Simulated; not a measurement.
# CuI: a single-point run

Wanted: a converged single-point run for CuI, and a check of what comes out. The structure is shown as the input types it.

Computed with an electronic-structure code (density functional or hybrid calculation with the settings of its input, plane waves (as first typed), unless a step's input says otherwise).

3 further runs of the same task are left out: 3 that didn't finish.

## 1. The starting structure

It takes space group F-43m (No. 216, cubic). Conventional cell: a = 6.024 Å, b = 6.024 Å, c = 6.024 Å, α = 90.00°, β = 90.00°, γ = 90.00°. Cu (site symmetry -43m) has 4 I at 2.61 Å as nearest neighbours. I (site symmetry -43m) is surrounded by 4 Cu at 2.61 Å.

As a file:

```
Cu I
1.0
     0.00000    3.01203    3.01203
     3.01203    0.00000    3.01203
     3.01203    3.01203    0.00000
Cu I
1 1
Direct
  0.00000 0.00000 0.00000
  0.25000 0.25000 0.25000
```

## 2. The run

Contents of input.yaml:

```yaml
crystal:
  lattice:
    - [0.0, 3.0120290156, 3.0120290156]
    - [3.0120290156, 0.0, 3.0120290156]
    - [3.0120290156, 3.0120290156, 0.0]
  atoms:
    - { symbol: Cu, position: [0.0, 0.0, 0.0] }
    - { symbol: I, position: [0.25, 0.25, 0.25] }
kpoints:
  mp_grid: { grid: [2, 4, 6] }
hamiltonian:
  xc: pbesol
scf:
  occupations: { method: fixed }
  n_extra_bands: 4
output:
  forces: true
  stress: true
  eigenvalues: true
```

Command:

```sh
dft run input.yaml --threads 4 --pin off --max-ram 3686MiB --backend cpu --events-out ev --progress --plain --runs-dir out
```

**Question.** How will this run end, and is anything wrong with its input?

The program finished normally, with warnings (symmetry narrowed by mesh). Its log warns: «crystal.symmetry: narrowed to the stabiliser of the k-point mesh — unitary ops 24 → 2; excluded 22 operations that carry a point of the 2×4×6 mesh (shift [0, 0 ...»

In the input, kpoints.mp_grid.grid is [2, 4, 6]. Unequal divisions along equivalent axes break the crystal's symmetry in the sampling.

To check: set kpoints.mp_grid.grid to [6, 6, 6].

Run times: of two timed runs behind this (inputs of 2 atoms), the shorter took 0.95 s of wall time and the longer 1 s, on 4 threads of Intel Xeon Platinum 8488C (Sapphire Rapids). For example: PBEsol single point, 1 s. The hosts were shared, so the times are rough. The program was a development build.
